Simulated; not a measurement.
BaO, CsCl type was relaxed with r2SCAN, strained in 3 ways (changes of length per length), its atoms relaxed again with r2SCAN, and run with r2SCAN in a plane-wave code. All values are calculated for a non-magnetic cell, which may be hypothetical.

Uniaxial -1.71 % along z, other directions held. Input:
```yaml
crystal:
  lattice:
    - [3.3189077052, 0.0, 0.0]
    - [0.0, 3.3189077052, 0.0]
    - [0.0, 0.0, 3.2621543834]
  atoms:
    - { symbol: Ba, position: [0.0, 0.0, 0.0] }
    - { symbol: O, position: [0.5, 0.5, 0.5] }
kpoints:
  mp_grid: { grid: [8, 8, 8] }
  band_path:
    path: [[0.0, 0.0, 0.0], [0.0, 0.5, 0.0], [0.5, 0.5, 0.0], [0.5, 0.5, 0.5]]
    npoints: 1
hamiltonian:
  xc: r2scan
scf:
  occupations: { method: fixed }
  n_extra_bands: 4
output:
  forces: true
  stress: true
  eigenvalues: true
```

Main results, then levels in eV from the Fermi energy at the points of the path (names of the unstrained zone, bands numbered from 0):
```
Crystal: 2 atoms, lattice volume = 35.933 Å³
Basis set: ecut = 500 eV, 923 PW (Γ)
Symmetry: 16 space group operations
Space group: P4/mmm (ITA 123)
k-points: 75 of 512
Free energy (F): -6535.391568 eV
Fermi energy:    10.748497 eV
--- Stress (GPa, compression-positive) ---
        0.133099       0.000000       0.000000
        0.000000       0.133099       0.000000
        0.000000       0.000000       4.450733
  P = ⅓ Tr σ = 1.5723 GPa (15.723 kbar)
```
```tsv
point	band_4	band_5	band_6	band_7	band_8	band_9	band_10
Γ	-10.868	-0.079	-0.079	0.000	2.209	2.213	6.304
X	-10.492	-2.190	-0.911	-0.745	3.224	7.324	7.802
M	-10.222	-0.641	-0.641	-0.292	4.095	4.329	7.572
R	-12.622	-2.912	-2.912	-2.872	7.665	7.665	7.928
```

With r2SCAN the gap is 2.21 eV and direct, at Γ. The mean pressure at these positions is +1.57 GPa, compression counted positive.

Task: Isotropic -4.32 % on every length gives these blocks instead:
```yaml
crystal:
  lattice:
    - [3.1755308923, 0.0, 0.0]
    - [0.0, 3.1755308923, 0.0]
    - [0.0, 0.0, 3.1755308923]
  atoms:
    - { symbol: Ba, position: [0.0, 0.0, 0.0] }
    - { symbol: O, position: [0.5, 0.5, 0.5] }
```
What comes out?

Result:
```
Crystal: 2 atoms, lattice volume = 32.022 Å³
Basis set: ecut = 500 eV, 799 PW (Γ)
Symmetry: 48 space group operations
Space group: Pm-3m (ITA 221)
k-points: 35 of 512
Free energy (F): -6535.205307 eV
Fermi energy:    12.394558 eV
--- Stress (GPa, compression-positive) ---
       15.560139       0.000000       0.000000
        0.000000      15.560139       0.000000
        0.000000       0.000000      15.560139
  P = ⅓ Tr σ = 15.5601 GPa (155.601 kbar)
```
```tsv
point	band_4	band_5	band_6	band_7	band_8	band_9	band_10
Γ	-10.462	0.000	0.000	0.000	2.164	2.164	7.845
X	-9.875	-2.363	-1.080	-1.080	3.390	7.841	8.336
M	-9.479	-0.630	-0.630	-0.537	4.244	4.889	7.907
R	-12.612	-3.434	-3.434	-3.434	8.563	8.563	8.563
```
With r2SCAN the gap is 2.16 eV and direct, at Γ. At this geometry r2SCAN finds +15.56 GPa, compression counted positive: its own equilibrium volume is larger.

Task: Uniaxial +5.44 % along [111], other directions held gives these blocks instead:
```yaml
crystal:
  lattice:
    - [3.3790905649, 0.0601828597, 0.0601828597]
    - [0.0601828597, 3.3790905649, 0.0601828597]
    - [0.0601828597, 0.0601828597, 3.3790905649]
  atoms:
    - { symbol: Ba, position: [0.0, 0.0, 0.0] }
    - { symbol: O, position: [0.5, 0.5, 0.5] }
```
What comes out?

Result:
```
Crystal: 2 atoms, lattice volume = 38.547 Å³
Basis set: ecut = 500 eV, 967 PW (Γ)
Symmetry: 12 space group operations
Space group: R-3m (ITA 166)
k-points: 65 of 512
Free energy (F): -6535.377920 eV
Fermi energy:    9.777392 eV
--- Stress (GPa, compression-positive) ---
       -3.830702       0.350243       0.350243
        0.350243      -3.830702       0.350243
        0.350243       0.350243      -3.830702
  P = ⅓ Tr σ = -3.8307 GPa (-38.307 kbar)
```
```tsv
point	band_4	band_5	band_6	band_7	band_8	band_9	band_10
Γ	-11.172	-0.061	0.000	0.000	2.303	2.303	5.515
X	-10.873	-2.035	-0.806	-0.578	3.293	6.844	7.802
M	-10.667	-0.668	-0.591	-0.224	3.737	4.227	7.124
R	-12.626	-2.578	-2.550	-2.550	6.942	7.598	7.598
```
r2SCAN gives a direct gap of 2.30 eV at Γ. At this geometry r2SCAN finds -3.83 GPa, compression counted positive: its own equilibrium volume is smaller.

Spin-orbit coupling is left out.

Run times: 3 timed runs behind this (r2SCAN single point; inputs of 2 atoms) took 2.1 to 3.7 s of wall time each, on 4 threads of Arm Neoverse N1. Launch command: `dft run input.yaml --threads 4 --pin off --max-ram 3686MiB --backend cpu --events-out ev --progress --plain --runs-dir out`. The hosts were shared, and the program was a development build.
